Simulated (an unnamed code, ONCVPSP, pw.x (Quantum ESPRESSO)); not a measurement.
## What a changed setting does to a pw.x run (fcc W)

Potential: optimised norm-conserving Vanderbilt (ONCV), ONCVPSP 4.0.1.1 (patched build), PBEsol; core [Kr] 4d10 4f14 5s2, reference 5p6 5d4 6s2; waves: 6s: rc 2.75 bohr, ncon 5, nbas 9, qcut 2.4 1/bohr, 2 projectors, debl 3.8 Ha; 5p: rc 1.55 bohr, ncon 3, nbas 7, qcut 8.1 1/bohr, 2 projectors, debl 2.8 Ha; 5d: rc 2.65 bohr, ncon 4, nbas 9, qcut 5 1/bohr, 1 projector; local part: polynomial inside 1.35 bohr (lpopt 5, dvloc0 4 Ha); core correction: Teter function, fcfact 2.75, rcfact 1.5.

The reference run (k-mesh 14³, cutoffs 65/260 Ry, Fermi–Dirac 0.01 Ry, mixing_beta 0.4, conv_thr 1e-9, no spin) gives -1.70 GPa at 15.995 Å³/atom, where all-electron LAPW gives 0.14 GPa. This run, with its own iteration cap, changes nbnd to 4, a wrong or extreme entry chosen on purpose.

```
&control
  calculation='scf', prefix='x', pseudo_dir='./', outdir='./tmp', tstress=.true., disk_io='none'
/
&system
  ibrav=0, nat=1, ntyp=1, ecutwfc=65, ecutrho=260, nbnd=4,
  occupations='smearing', smearing='fd', degauss=0.01
/
&electrons
  conv_thr=1e-09, mixing_beta=0.4, electron_maxstep=70
/
ATOMIC_SPECIES
W 1.0 W.UPF
CELL_PARAMETERS angstrom
  0.00000000 1.99979164 1.99979164
  1.99979164 0.00000000 1.99979164
  1.99979164 1.99979164 0.00000000
ATOMIC_POSITIONS crystal
W 0.0000 0.0000 0.0000
K_POINTS automatic
14 14 14 0 0 0
```

```bash
pw.x < W.scf.in > W.scf.out
```

Task: How does the run end?

Result: It stops with "setup: too few bands". There must be at least as many bands as half the electrons, and more with smearing.

```
Error in routine setup (1):
     too few bands
```

The run took about 0.1 s on one core of a shared host (Neoverse-N1, 64 threads, 124 GiB, load 60).

The version of Quantum ESPRESSO was 7.5.
